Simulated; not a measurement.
# BP, before and after

The cell of BP is invented: 4-connected net, two elements alternating (P6_222, No. 180). Its size is a rough estimate.

start.cif

```cif
data_structure
_symmetry_space_group_name_H-M 'P6_222'
_symmetry_Int_Tables_number 180
_cell_length_a 3.0684
_cell_length_b 3.0684
_cell_length_c 6.7199
_cell_angle_alpha 90.000
_cell_angle_beta 90.000
_cell_angle_gamma 120.000
_cell_volume 54.79
loop_
_atom_site_label
_atom_site_type_symbol
_atom_site_symmetry_multiplicity
_atom_site_Wyckoff_symbol
_atom_site_fract_x
_atom_site_fract_y
_atom_site_fract_z
_atom_site_occupancy
B1 B 3 d 0.00000 0.50000 0.16667 1
P1 P 3 c 0.50000 0.50000 0.33333 1
```

These are results of an electronic-structure code, DFT PBE, scalar-relativistic, plane waves, PAW, not measurements. Cutoff 420 eV, Gaussian smearing, Γ-centred meshes. Cell and atoms relax first on a coarse mesh and then on a finer one. In between, the cell is made exact in the group found at 0.06 Å. In metals the finer mesh still leaves noise of several meV/atom or more. The steps can't lower the symmetry of their start. No spin polarisation.

end.cif

```cif
data_structure
_symmetry_space_group_name_H-M 'P6_222'
_symmetry_Int_Tables_number 180
_cell_length_a 3.2786
_cell_length_b 3.2786
_cell_length_c 6.9948
_cell_angle_alpha 90.000
_cell_angle_beta 90.000
_cell_angle_gamma 120.000
_cell_volume 65.12
loop_
_atom_site_label
_atom_site_type_symbol
_atom_site_symmetry_multiplicity
_atom_site_Wyckoff_symbol
_atom_site_fract_x
_atom_site_fract_y
_atom_site_fract_z
_atom_site_occupancy
B1 B 3 d 0.00000 0.50000 0.16667 1
P1 P 3 c 0.50000 0.50000 0.33333 1
```

The symmetry stays P6_222 (No. 180). The volume per atom grows by 18.8 %, from 9.1 to 10.9 Å³. The shortest distance goes from 1.90 Å (B–P) to 2.01 Å (B–P). The energy falls by about 0.20 eV/atom (the start's value is from the coarse mesh).

For BP, the volume per atom is 10.85 Å³. The density is 3.20 g/cm³. The energy over the elements is +0.06 eV/atom and the gap on the 12×12×6 mesh of the 6-atom cell is 0.04 eV by band count, less than the smearing, so the run treats it as a metal.

Energies over the elements count from the elements' standard structures at the same level, with no fitted energy shifts. The references include black phosphorus. The separate elements lie lower, so it is unstable against them.

The last run used Gaussian smearing of 0.10 eV. The reference form of P is held partly by dispersion forces, which this level lacks. A structure relaxed within its symmetry needn't be a true minimum. In all, the 3 runs took 62 s on 1 thread of Arm Neoverse V1, on a shared host. Another cell of BP relaxed alike, in P3_121, lies 0.30 eV/atom lower, so this cell isn't the stable form at this level.
